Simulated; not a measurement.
Theory: DFT PBE, scalar-relativistic, plane waves, PAW. All cells share a 420 eV cutoff and Γ-centred k meshes spaced at most about 0.3 Å⁻¹ (about 0.25 or finer for metals, 2π included). Collinear spin in cells that started with moments and kept them past the coarse steps, no spin elsewhere.

Temperature and zero-point effects are left out.

Two forms of VMo₂S₆ were relaxed alike.

A. (no spin)

```
CELL_PARAMETERS angstrom
5.53226 0.00000 0.00000
-2.76613 4.79108 0.00000
0.00000 0.00000 7.30132
ATOMIC_POSITIONS crystal
V 0.00000 0.00000 0.00000
Mo 0.66667 0.33333 0.00000
Mo 0.33333 0.66667 0.00000
S 0.00000 0.32653 0.20861
S 0.67347 0.67347 0.20861
S 0.32653 0.00000 0.20861
S 0.00000 0.32653 0.79139
S 0.67347 0.67347 0.79139
S 0.32653 0.00000 0.79139
```

B. (site moments V 0.2 μB)

```
CELL_PARAMETERS angstrom
3.18741 0.00000 0.00000
-1.59370 2.76038 0.00000
0.00000 0.00000 22.23394
ATOMIC_POSITIONS crystal
V 0.00000 0.00000 0.50000
Mo 0.33333 0.66667 0.83236
Mo 0.66667 0.33333 0.16764
S 0.66667 0.33333 0.76097
S 0.00000 0.00000 0.09624
S 0.33333 0.66667 0.43405
S 0.66667 0.33333 0.56595
S 0.00000 0.00000 0.90376
S 0.33333 0.66667 0.23903
```

**Question.** Which would you expect to be lower, and how large is the difference?

**Answer.** A is lower, by 170 meV/atom. A has space group P-62m (No. 189), 21.5 Å³/atom and no gap on its mesh; B has space group P-3m1 (No. 164), 21.7 Å³/atom and no gap. Their magnetic states differ too. In A, around V lie 6 S at 2.36 Å and 6 Mo at 3.19 Å; Mo is surrounded by 6 S at 2.41 Å, 3 V at 3.19 Å and 3 Mo at 3.19 Å; S is surrounded by 1 V at 2.36 Å and 2 Mo at 2.41 Å. In B, around V lie 6 S at 2.35 Å; Mo has 6 S at 2.43 Å; S on its first site is surrounded by 3 Mo at 2.43 Å; 2 more sites not described. Both come from invented guesses.

Weakly bound directions are ill-defined at this level, which has no dispersion term (P-62m, P-3m1), and this can change margins and order among such cells. In P-62m an odd number of electrons in the primitive cell allows no gap without spin; a larger cell or a magnetic state could open one. No Hubbard U is applied to the 3d shell of V. Another magnetic order may lie lower. Trial moments died out on the coarse mesh in P-62m; another magnetic start might hold. Cells relaxed within their symmetry can be saddle points.

Wall times with 9 atoms in the input, where recorded: PBE single point, 30 s; PBE cell relaxation (2 runs), 2.5 to 3.4 min each. They ran on one thread of Intel Xeon 6975P-C (Granite Rapids). Launch command: `dft run input.yaml --threads 1 --pin off --max-ram 2560MiB --backend cpu --events-out ev --progress --plain --runs-dir out`. This isn't a like-for-like benchmark. The hosts were shared with other jobs. The program was a development build.
